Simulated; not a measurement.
CrTe2 (2H monolayer), relaxed with r2SCAN. The sheet's in-plane cell has a = 3.486 Å, b = 3.486 Å (γ = 120.0°), and its outermost atoms lie 3.37 Å apart along the normal. Around Cr lie 6 Te at 2.63 Å; around Te lie 3 Cr at 2.63 Å.

```
CELL_PARAMETERS angstrom
3.48643 0.00000 0.00000
-1.74321 3.01934 0.00000
0.00000 0.00000 31.04539
ATOMIC_POSITIONS crystal
Cr 0.33333 0.66667 0.28990
Te 0.66667 0.33333 0.34418
Te 0.66667 0.33333 0.23562
```
The sheet repeats along a and b alone.

3 runs of the program on this cell differ in the functional (and in the settings that go with it). Levels are in eV from each run's valence top; v1 is the last filled band, c1 the first empty one.

Run A, mean stress -3.7 N/m (compression positive):

| point | v4 | v3 | v2 | v1 | c1 | c2 |
| --- | --- | --- | --- | --- | --- | --- |
| Γ | -1.28 | -0.65 | -0.65 | -0.19 | 3.12 | 3.12 |
| M | -1.80 | -1.17 | -0.62 | -0.48 | 0.76 | 0.91 |
| K | -3.20 | -2.82 | -1.18 | 0.00 | 0.51 | 1.35 |

Run B, mean stress -1.1 N/m (compression positive):

| point | v4 | v3 | v2 | v1 | c1 | c2 |
| --- | --- | --- | --- | --- | --- | --- |
| Γ | -1.55 | -0.84 | -0.84 | -0.27 | 3.71 | 3.71 |
| M | -2.14 | -1.47 | -0.71 | -0.71 | 1.21 | 1.45 |
| K | -3.66 | -3.29 | -1.49 | 0.00 | 0.96 | 1.85 |

Run C, mean stress -2.6 N/m (compression positive):

| point | v4 | v3 | v2 | v1 | c1 | c2 |
| --- | --- | --- | --- | --- | --- | --- |
| Γ | -1.67 | -0.89 | -0.89 | -0.32 | 4.44 | 4.44 |
| M | -2.23 | -1.54 | -0.77 | -0.67 | 1.86 | 2.16 |
| K | -3.72 | -3.37 | -1.57 | 0.00 | 1.59 | 2.50 |

Task: Match the runs to LDA, r2SCANh, PBE0.

Result: A is LDA, B is r2SCANh, C is PBE0. In order of the gap: LDA 0.51, r2SCANh 0.96, PBE0 1.59 eV.

No spin polarisation. The prototype was imposed, so other structures may be more stable.

Spin-orbit coupling is left out, which matters wherever the heavy atoms make up the band edges.

The program warns that its thresholds are loose for a hybrid's stress.

The meshes of the hybrids are coarse, so their gaps aren't converged to the digits shown.

Wall time of the runs with 3 atoms in the input: LDA single point, 6.6 s on 2 threads; PBE band structure, 10 s on 2 threads; r2SCAN relaxation, 27 s on one NVIDIA H100 GPU, with 2 threads; PBE relaxation, 35 s on one NVIDIA H100 GPU, with 2 threads; PBE0 single point, 41 s on one NVIDIA H100 GPU, with 2 threads; r2SCANh single point, 95 s on one NVIDIA H100 GPU, with 2 threads. They ran on 2 threads of AMD EPYC 7R13 (Zen 3), plus one NVIDIA H100 GPU for 4 of the runs. This isn't a like-for-like benchmark. The hosts were shared with other jobs. The program was a development build.
